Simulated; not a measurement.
Method: DFT PBE, scalar-relativistic, plane waves, PAW. Cutoff 420 eV, Γ-centred meshes of about 0.25 Å⁻¹ or finer for metals and 0.3 Å⁻¹ for insulators (2π included), Gaussian smearing. No spin polarisation.

Temperature and zero-point effects are left out.

Two relaxed structures of Ba3Mg2:

A.

```
Ba Mg
1.0
     6.13102    0.00000    0.00000
    -3.06551    5.30962    0.00000
     0.00000    0.00000    7.55677
Ba Mg
3 2
Direct
  0.00000 0.00000 0.00000
  0.33333 0.66667 0.66060
  0.66667 0.33333 0.33940
  0.33333 0.66667 0.14010
  0.66667 0.33333 0.85990
```

B.

```
Ba Mg
1.0
     4.03471    2.32944    4.22731
    -4.03471    2.32944    4.22731
     0.00000   -4.65888    4.22731
Ba Mg
3 2
Direct
  0.00000 0.00000 0.50000
  0.50000 0.00000 0.00000
  0.00000 0.50000 0.00000
  0.61363 0.61363 0.61363
  0.38637 0.38637 0.38637
```

Problem. Which form is favoured at zero pressure, and by what margin per atom?

Solution. A is lower, by 60 meV/atom. A has space group P-3m1 (No. 164), 49.2 Å³/atom and no gap on its mesh; B has space group R-3m (No. 166), 47.7 Å³/atom and no gap. Counting all near atoms (those within 1.25 times the shortest distance at each site; a plus sign parts nearer from farther groups; a slash parts the counts of unlike sites), A has Ba 11/6+6, Mg 11 and B has Ba 2+8, Mg 1. The lower one is the more open, so pressure narrows the difference. In A, around Ba on a site of symmetry -3m lie 6 Mg at 3.69 Å and 6 Ba at 4.37 Å; Ba on a site of symmetry 3m is surrounded by 1 Mg at 3.62 Å, 4 Mg at 3.85–3.93 Å and 6 Ba at 4.29–4.37 Å; Mg has 8 Ba at 3.62–3.93 Å and 3 Mg at 4.12 Å. In B, Ba is surrounded by 2 Mg at 3.63 Å, 4 Ba at 4.03 Å and 4 Mg at 4.28 Å; Mg has 1 Mg at 2.88 Å, 3 Ba at 3.63 Å and 6 Ba at 4.28 Å. Both come from trial cells of a structure search.

With atoms moved at random, A came back. B had no clear such test and can be a saddle point.

Wall-clock times, where recorded: PBE cell relaxation (2 runs, 5 atoms), 50 to 84 s each on one thread; PBE phonon run, 1.8 min on 3 threads. They ran on Arm Neoverse V1. Launch command of the longest: `dft run input.yaml --threads 3 --pin off --max-ram 7680MiB --backend cpu --events-out ev --progress --plain --runs-dir out`. The times give a sense of scale, and aren't a controlled comparison. The hosts were shared, so the times are rough. The program was a development build.
